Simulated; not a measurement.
An input:

```yaml
crystal:
  lattice:
    - [-1.4345978267, 1.4345978267, 1.4345978267]
    - [1.4345978267, -1.4345978267, 1.4345978267]
    - [1.4345978267, 1.4345978267, -1.4345978267]
  atoms:
    - { symbol: Cu, position: [0.0, 0.0, 0.0] }
hamiltonian:
  xc: r2scan
  pseudopotentials:
    kind: paw
    paw:
      Cu: "pseudopotentials/Cu.paw"
basis:
  ecutwfc: 500
  fft_grid_basis: typed
kpoints:
  mp_grid: { grid: [15, 15, 15], shift: [0, 0, 0] }
magnetization:
  spin_polarized: false
scf:
  occupations: { method: fermi_dirac, width: 0.1 }
relax:
  max_steps: 60
  f_tol: 0.01
  cell: {}
output:
  write_density: true
  write_potential: true
  elf: true
  volumetric_format: npy
```

Output

```
Engine: dft, x86_64-unknown-linux-gnu
Pseudopotentials: kind: paw
Pseudopotential: Cu, paw, valence charge 19, recommended cutoff 500 eV (meta_gga) 
Functional definition: r2SCAN
  parameter k0 = 0.174
  parameter k1 = 0.065
  parameter a1 = 4.9479
  exchange = r2scan_x(k0 = k0, k1 = k1, a1 = a1)
  correlation = r2scan_c
Crystal: 1 atoms, lattice volume = 11.810 Å³
Basis set: ecut = 500 eV, 321 PW (Γ), exchange–correlation on 80×80×80 points (64 copies of the dense FFT grid, shifted against one another)
Bands: 14, of which v1, the nominal top of the filled ones, is band 10 counted from 1 (9 counted from 0)
Symmetry: 48 space group operations
Space group: Im-3m (ITA 229), of the structure as read, at distance tolerance 2.3e-5 Å
k-points: 120 of 3375
Non-local potential: Cu, projectors of the file, l = 0: 3, l = 1: 2, l = 2: 3, l = 3: 1
PAW form: soft (Blöchl's): semilocal exchange-correlation on the pseudo side does not see the compensation charge
PAW frozen core: Cu, regenerated for the run's functional (the file was generated under x = pbe(κ = 0.804, μ = 0.2195149727645171), c = pbe(β = 0.06672455060314922))
PAW one-centre angular grid: Cu, 590 points (default); XC on 160 Gauss nodes
Initial density: superposition of atomic densities (neutral atoms: chi_scale 0, normalization atom), corrected by the library's trained network
Initial wavefunctions: pseudopotential atomic-orbital guess
Functional: x = r2scan, c = r2scan; τ floored in thin density (d = 2e-4 eV/Å³)
SCF iter   1: F=—  HF=-6631.224766 eV  |F-HF|=—  |Δ(HF+E_count)|=         —  Δρ=4.00e-2  dr2=1.04e-1  dr2_τ=8.12e-4  ethr=1.77e-3  ⟨swp⟩=5.2  Hψ=8352  notcnv=0
SCF iter   2: F=—  HF=-6631.237333 eV  |F-HF|=—  |Δ(HF+E_count)|=   1.26e-2  Δρ=4.03e-2  dr2=1.04e-1  dr2_τ=1.09e-3  ethr=5.47e-4  ⟨swp⟩=2.4  Hψ=3903  notcnv=0  defer=24
SCF iter   3: F=—  HF=-6631.205584 eV  |F-HF|=—  |Δ(HF+E_count)|=   3.17e-2  Δρ=3.03e-3  dr2=6.13e-4  dr2_τ=5.67e-6  ethr=5.47e-4  ⟨swp⟩=2.3  Hψ=2898  notcnv=0  defer=24
SCF iter   4: F=—  HF=-6631.205527 eV  |F-HF|=—  |Δ(HF+E_count)|=   5.66e-5  Δρ=5.49e-4  dr2=2.78e-5  dr2_τ=7.14e-7  ethr=3.22e-6  ⟨swp⟩=2.3  Hψ=2612  notcnv=0  defer=24
SCF iter   5: F=—  HF=-6631.205530 eV  |F-HF|=—  |Δ(HF+E_count)|=   2.95e-6  Δρ=1.68e-4  dr2=1.76e-6  dr2_τ=5.15e-8  ethr=1.46e-7  ⟨swp⟩=1.8  Hψ=2115  notcnv=0  defer=24
SCF iter   6: F=-6631.205533 eV  HF=-6631.205533 eV  |F-HF|=4.82e-8  |Δ(HF+E_count)|=   3.53e-6  Δρ=2.84e-5  dr2=5.75e-8  dr2_τ=1.14e-9  ethr=5.26e-10  ⟨swp⟩=5.9  Hψ=9595  notcnv=0
SCF 1 converged in 6 iterations: F = -6631.205533 eV  dr2 = 5.75e-8
...
SCF iter   4: F=—  HF=-6631.210196 eV  |F-HF|=—  |Δ(HF+E_count)|=   1.26e-7  Δρ=1.92e-6  dr2=9.95e-11  dr2_τ=2.85e-11  ethr=2.52e-10  ⟨swp⟩=2.0  Hψ=2824  notcnv=0
SCF iter   5: F=-6631.210196 eV  HF=-6631.210196 eV  |F-HF|=1.55e-11  |Δ(HF+E_count)|=  3.64e-10  Δρ=3.93e-7  dr2=4.33e-12  dr2_τ=2.02e-12  ethr=1.00e-12  ⟨swp⟩=5.1  Hψ=6624  notcnv=0
SCF 5 converged in 5 iterations: F = -6631.210196 eV  dr2 = 4.33e-12
relax step   5: F+E_penalty+E_count = -6631.21019585 eV  Δ(F+E_penalty+E_count) = +1.670e-4 eV  max|allowed force component| = 0.000e0 eV/Å  Δτ_max = 0.0000 Å  P = -0.028 GPa  Ω = 11.476 Å³  stress off target by 2.75e-2 GPa  SCF on the basis re-selected at this cell (its energy is not comparable with the rows above)  (5 SCF iters)
basis re-selected at this cell: Δ(F+E_penalty+E_count) = +1.670e-4 eV, ΔP = -0.024 GPa vs the last step (what re-selecting the basis moved, of the pressure what is left beyond the Pulay correction that the steps carried, after the strain that the cell walked since its last selection, with what the two solves' SCF thresholds leave and, on support functions, any second-order correction that the steps lacked; it is no measure of the basis error at this ecutwfc). The dense FFT grid was sized anew with the basis: this SCF ran on 18×18×18 points, the steps before it on 20×20×20, so part of this shift can come from that change (see relax.cell in the input reference). This SCF's stress stands 2.75e-2 GPa from its target on what of the cell is left free (relax.cell.stress_tol is 5.00e-2 GPa) and its largest allowed force component is 0.00e0 eV/Å (relax.f_tol is 1.00e-2 eV/Å): within both
SCF converged after 5 iterations
Free energy (F): -6631.210196 eV
Harris-Foulkes:  -6631.210196 eV  (|F-HF|=1.55e-11)
Internal energy: -6631.201490 eV  (E = F + TS)
E sigma→0 (E₀):  -6631.205843 eV
Entropy (-TS):   -0.008706 eV (-8.706 meV/atom)
Fermi energy:    17.149584 eV
--- Per-component energies (eV) ---
  E_band       = -375.931670
  E_kinetic    = 299.974954
  E_local      = -4007.569797  (includes V_loc(G=0)·N_el)
  E_nonlocal   = 395.631462
  E_hartree    = 1771.669112
  E_xc         = -83.879598
  E_vxc        = -124.785909  (∫ρ·V_xc dr)
  E_paw        = -1678.330317  (= ΣΔE_a)
  E_vpaw       = -491.500238  (= ΣTr[D̂ρ^β])
  E_aug_tail   = 0.000156  (compensation charges beyond the density's cutoff)
  E_vtau       = 8.979531  (kinetic-family band-sum trace: ∫τ·v_τ [+ j·A + Jᵃ·Aᵃ] dr)
  E_ewald      = -3328.396352
  E_core_change = -0.301108  (= ΣΔE_core)
  E_smearing   = -0.008706  (= −TS)
  E_closure    = -0.000000  (closes the sum)
  Σ components = -6631.210196   (vs F -6631.210196, Δ=0.00e0)
--- Forces (eV/Å), atoms counted from 1 ---
  atom   1  Cu    -0.00000000     0.00000000    -0.00000000
  max |Σ_I F_I| component: 2.22e-31 eV/Å
--- Stress (GPa, compression-positive) ---
       -0.027530      -0.000000      -0.000000
       -0.000000      -0.027530      -0.000000
        0.000000       0.000000      -0.027530
  P = ⅓ Tr σ = -0.0275 GPa (-0.275 kbar)
--- Band table (eV; the first three rows and the last of 120) ---
  k-point 0: bands = ["-99.3280", "-55.0801", "-55.0801", "-55.0801", "7.2288", "13.9020", "13.9020", "13.9020", "14.9632", "14.9632", "43.5291", "43.5291", "43.5291", "47.2319"]
  k-point 1: bands = ["-99.3273", "-55.0856", "-55.0820", "-55.0800", "7.4111", "13.8674", "13.8999", "13.9722", "14.9296", "14.9659", "41.5991", "43.0074", "43.0884", "45.2964"]
  k-point 2: bands = ["-99.3251", "-55.1012", "-55.0876", "-55.0799", "7.9483", "13.7701", "13.8826", "14.1747", "14.8554", "14.9747", "38.0054", "41.4466", "42.2205", "42.9861"]
  k-point 119: bands = ["-99.2969", "-55.1756", "-55.1748", "-55.1748", "12.2306", "12.2373", "15.5311", "15.5311", "15.5641", "25.1048", "26.0687", "26.0687", "31.4196", "31.9770"]
--- Relaxed structure (4 steps of the walk, 4 accepted, 1 SCFs on fresh bases) ---
  F+E_penalty+E_count = -6631.21019585 eV   max|allowed force component| = 0.000e0 eV/Å   (the final SCF, on the basis selected at the relaxed cell)
  cell:  # Å, volume = 11.4758 Å³
    - [-1.4209339426911791, 1.4209339426911791, 1.4209339426911791]
    - [1.4209339426911791, -1.4209339426911791, 1.4209339426911791]
    - [1.4209339426911791, 1.4209339426911791, -1.4209339426911791]
  atoms:
    - { symbol: Cu, position: [0.0, 0.0, 0.0] }
```

Launched by

```sh
dft run input.yaml --threads 1 --pin off --max-ram 3584MiB --backend cpu --events-out ev --progress --plain --runs-dir out
```

On 1 thread of Intel(R) Xeon(R) Platinum 8259CL CPU @ 2.50GHz (Skylake/Cascade Lake) (shared host) this took about 21 s of wall time and 21 s of CPU time.
